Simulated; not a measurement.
Method: DFT PBE, scalar-relativistic, plane waves, PAW. All cells share a 420 eV cutoff and Γ-centred k meshes spaced at most about 0.3 Å⁻¹ (about 0.25 or finer for metals, 2π included). No spin polarisation.

Temperature and zero-point effects are left out.

Two forms of ScAl₂Sb₂As were relaxed alike.

A. Space group Cmmm (No. 65), orthorhombic, a = 6.403 Å, b = 9.272 Å, c = 5.144 Å. Around Sc lie 2 As at 2.57 Å, 2 Al at 3.26 Å, 4 Al at 3.49 Å and 8 Sb at 3.81 Å; Al is surrounded by 1 Al at 2.76 Å and 4 Sb at 3.17 Å; Sb has 2 As at 2.82 Å, 4 Al at 3.17 Å and 2 Sb at 3.20 Å; around As lie 2 Sc at 2.57 Å and 4 Sb at 2.82 Å.

B. Space group P-3m1 (No. 164), trigonal, a = 5.145 Å, c = 5.626 Å. Sc is surrounded by 2 As at 2.81 Å, 6 Sb at 3.24 Å and 6 Al at 3.36 Å; Al has 5 Sb at 2.77–2.98 Å, 3 As at 3.22 Å and 3 Sc at 3.36 Å; around Sb lie 5 Al at 2.77–2.98 Å, 3 Sc at 3.24 Å and 3 As at 3.34 Å; around As lie 2 Sc at 2.81 Å, 6 Al at 3.22 Å and 6 Sb at 3.34 Å.

Task: Which is lower in energy, and by how much?

Result: B is lower, by 214 meV/atom. A has space group Cmmm (No. 65), 25.5 Å³/atom and no gap on its mesh; B has space group P-3m1 (No. 164), 21.5 Å³/atom and no gap. Counting As or Sb atoms around Al and Sc (for each partner element, those within 1.25 times its shortest distance or 1.15 times the sum of covalent radii, where it is the nearest in units of that sum or under 1.3; a plus sign parts groups by distance over the sum of covalent radii; the shortest distance is added where it exceeds 1.18 times the sum of covalent radii), A has Sc 2+8, Al 4 from 3.2 Å and B has Sc 8, Al 5. The denser one is the lower, and pressure would at first widen the difference. Both come from invented guesses.

Spin–orbit coupling, which can matter for Sb, is left out. Cells relaxed within their symmetry can be saddle points.
